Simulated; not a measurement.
An ordered 4-atom cell of In2BiSb on the zincblende lattice was relaxed with r2SCAN, strained in 2 ways (changes of length per length), its atoms relaxed again with r2SCAN, and run with PBE in a plane-wave code. The calculation is spin-unpolarised, and the structure need not be a phase that has been made.

Isotropic -5.73 % on every length. Input:
```yaml
crystal:
  lattice:
    - [2.2194114322, 1.2813777878, 7.2418716629]
    - [-2.2194114322, 1.2813777878, 7.2418716629]
    - [0.0, -2.5627555756, 7.2418716629]
  atoms:
    - { symbol: Sb, position: [-0.0007639439, -0.0007639439, -0.0007639439] }
    - { symbol: Bi, position: [0.5006776154, 0.5006776154, 0.5006776154] }
    - { symbol: In, position: [0.6271730923, 0.6271730923, 0.6271730923] }
    - { symbol: In, position: [0.1229132361, 0.1229132361, 0.1229132361] }
kpoints:
  mp_grid: { grid: [6, 6, 6] }
  band_path:
    path:
      - [0.0, 0.0, 0.0]
      - [-0.5, -0.5, -0.5]
      - [-0.5, -0.1875385422, -0.8124614578]
      - [-0.1875385422, 0.1875385422, -0.5]
      - [0.0, 0.0, -0.5]
      - [0.0, 0.3437692711, -0.3437692711]
      - [-0.3437692711, 0.0, -0.6562307289]
      - [-0.5, 0.0, -0.5]
      - [-0.025391, -0.025391, -0.025391]
    npoints: 1
hamiltonian:
  xc: pbe
scf:
  occupations: { method: fermi_dirac, width: 0.02 }
  n_extra_bands: 5
output:
  forces: true
  stress: true
  eigenvalues: true
  write_density: true
  write_potential: true
  elf: true
  volumetric_format: npy
```

Main results, then levels in eV from the Fermi energy at the points of the path (names of the unstrained zone, bands numbered from 0):
```
Crystal: 4 atoms, lattice volume = 123.571 Å³
Basis set: ecut = 420 eV, 2437 PW (Γ), FFT grids on a1−a2, a2, −a2+a3
Symmetry: 6 space group operations
Space group: R3m (ITA 160)
k-points: 32 of 216 (time reversal used)
Free energy (F): -30076.020605 eV
Fermi energy:    9.474391 eV
--- Forces (eV/Å), atoms counted from 1 ---
  atom   1  Sb      0.00000      0.00000    -0.01239
  atom   2  Bi      0.00000      0.00000      0.01132
  atom   3  In      0.00000      0.00000      0.02854
  atom   4  In      0.00000      0.00000    -0.02748
--- Stress (GPa, compression-positive) ---
       12.104663       0.000000       0.000000
        0.000000      12.104663       0.000000
        0.000000       0.000000      12.062415
  P = ⅓ Tr σ = 12.0906 GPa (120.906 kbar)
```
```tsv
point	band_24	band_25	band_26	band_27	band_28	band_29	band_30
Γ	-1.373	-0.368	-0.075	-0.001	-0.001	0.358	2.777
T	-1.092	-1.092	-0.542	-0.542	0.616	0.745	3.449
H₂	-3.893	-3.572	-2.341	-2.183	1.644	1.882	4.280
H₀	-3.893	-3.572	-2.341	-2.183	1.644	1.882	4.280
L	-3.334	-3.202	-2.419	-1.956	1.340	1.674	3.740
S₀	-3.993	-3.526	-2.451	-2.154	1.459	2.683	3.335
S₂	-3.993	-3.526	-2.451	-2.154	1.459	2.683	3.335
F	-2.852	-2.809	-1.292	-1.265	0.289	0.876	1.125
(-0.025,-0.025,-0.025)	-1.372	-0.450	-0.004	-0.004	-0.004	0.362	2.781
```

With PBE the gap closes, the bands meeting at Γ. The mean pressure at these positions is +12.09 GPa, compression counted positive.

Xy shear, engineering strain (angle) +0.33 %. These blocks change:
```yaml
crystal:
  lattice:
    - [2.3565563865, 1.363148209, 7.6820533181]
    - [-2.3520708166, 1.3553789742, 7.6820533181]
    - [-0.0044855699, -2.7185271832, 7.6820533181]
  atoms:
    - { symbol: Sb, position: [-5.76025e-05, -0.0005901762, -0.0003249139] }
    - { symbol: Bi, position: [0.5006717254, 0.4998541694, 0.5002691374] }
    - { symbol: In, position: [0.6265686902, 0.6272657268, 0.6269115698] }
    - { symbol: In, position: [0.1228171867, 0.1234702799, 0.1231442067] }
kpoints:
  mp_grid: { grid: [6, 6, 6] }
  band_path:
    path:
      - [0.0, 0.0, 0.0]
      - [-0.5, -0.5, -0.5]
      - [-0.5, -0.1875385422, -0.8124614578]
      - [-0.1875385422, 0.1875385422, -0.5]
      - [0.0, 0.0, -0.5]
      - [0.0, 0.3437692711, -0.3437692711]
      - [-0.3437692711, 0.0, -0.6562307289]
      - [-0.5, 0.0, -0.5]
      - [-0.013021, -0.027995, -0.030599]
      - [-0.070313, -0.069987, -0.069661]
    npoints: 1
output:
  forces: true
  stress: true
  eigenvalues: true
```

```
Crystal: 4 atoms, lattice volume = 147.501 Å³
Basis set: ecut = 420 eV, 2917 PW (Γ), FFT grids on a1−a2, a2−a3, a2
Symmetry: 1 space group operations
Space group: P1 (ITA 1)
k-points: 112 of 216 (time reversal used)
Free energy (F): -30076.907040 eV
Fermi energy:    7.049418 eV
--- Forces (eV/Å), atoms counted from 1 ---
  atom   1  Sb      0.00116    -0.00004    -0.01591
  atom   2  Bi      0.00132    -0.00003      0.00824
  atom   3  In    -0.00119      0.00004      0.02073
  atom   4  In    -0.00129      0.00003    -0.01306
--- Stress (GPa, compression-positive) ---
        1.431545      -0.056207       0.017474
       -0.056207       1.432365       0.000226
        0.017474       0.000226       1.400526
  P = ⅓ Tr σ = 1.4215 GPa (14.215 kbar)
```
```tsv
point	band_24	band_25	band_26	band_27	band_28	band_29	band_30
Γ	-1.061	-1.041	-0.080	-0.009	0.011	0.112	2.823
T	-0.838	-0.820	-0.405	-0.384	0.338	0.444	3.406
H₂	-3.017	-2.785	-1.803	-1.661	1.644	1.874	3.843
H₀	-3.016	-2.783	-1.803	-1.661	1.642	1.872	3.853
L	-2.604	-2.502	-1.851	-1.498	1.448	1.658	3.364
S₀	-3.083	-2.752	-1.873	-1.648	1.530	2.319	3.394
S₂	-3.084	-2.756	-1.878	-1.644	1.541	2.310	3.401
F	-2.210	-2.165	-0.990	-0.980	0.059	1.197	1.262
(-0.013,-0.028,-0.031)	-1.086	-1.046	-0.073	0.007	0.008	0.145	2.828
(-0.070,-0.070,-0.070)	-1.054	-1.034	-0.026	-0.008	-0.004	0.138	2.847
```

With PBE the bands overlap by 0.01 eV (counted from 1, band 28 peaks at k = (-0.013, -0.028, -0.031) and band 29 bottoms out at Γ–T (0.14 of the way from Γ)): no gap. The mean pressure at these positions is +1.42 GPa, compression counted positive.

No spin-orbit coupling is included; it can move band edges with weight on the heavy atoms by tenths of an eV.

Of two timed runs behind this (PBE single point; inputs of 4 atoms), the shorter took 2.2 s of wall time and the longer 7.3 s, on 4 threads of AMD EPYC 9R45 (Zen 5). Launch command: `dft run input.yaml --threads 4 --pin off --max-ram 3686MiB --backend cpu --events-out ev --progress --plain --runs-dir out`. The hosts were shared with other jobs. The program was a development build.
